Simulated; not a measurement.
## Structures of Sr3Pd: which is lowest?

Plane-wave DFT with scalar-relativistic PAW potentials, cutoff 420 eV, Γ-centred meshes chosen by cell and gap, Gaussian smearing with energies taken to zero width. Every cell was relaxed (cell and atoms) in a run of its own, within the symmetry of its start. Functional: PBE.

Relaxed structures (starts from databases or built by putting these elements on another compound's sites):
A. Fm-3m, 4 atoms in the computed cell, a = 8.336 Å; sites (symmetry × multiplicity) Sr -43m × 8 + m-3m × 4, Pd m-3m × 4; start: built
B. Pm-3n, 8 atoms in the computed cell, a = 6.691 Å; sites (symmetry × multiplicity) Sr -4m.2 × 6, Pd m-3. × 2; start: built
C. R-3c, 8 atoms in the computed cell, a = 7.472 Å, c = 21.581 Å; sites (symmetry × multiplicity) Sr .2 × 18, Pd -3. × 6; start: built

Rank them by energy. Could pressure change the order?

| structure | group | E − E(lowest) (meV/atom) | V (Å³/atom) | gap on mesh (eV) |
| --- | --- | --- | --- | --- |
| C | R-3c | 0.0 | 43.48 | 0.00 |
| A | Fm-3m | 408 | 36.20 | 0.00 |
| B | Pm-3n | 413 | 37.44 | 0.00 |

C is lowest, 408 meV/atom under A. A is denser by 7.28 Å³/atom, so pressure favours it: ΔE/ΔV, with ΔE in eV and 1 eV/Å³ = 160.2 GPa, gives about 9 GPa for equal enthalpy if both cells were rigid, a rough figure since the two compress differently. Other structures may lie lower than all of these, and vibrations aren't counted.

Run times: 3 timed runs behind this (PBE cell relaxation; inputs of 4 to 8 atoms) needed 27 s to 3.3 min of wall time each, on one thread of Arm Neoverse V1. Launch command: `dft run input.yaml --threads 1 --pin off --max-ram 2560MiB --backend cpu --events-out ev --progress --plain --runs-dir out`. The hosts were shared with other jobs. The program was a development build.
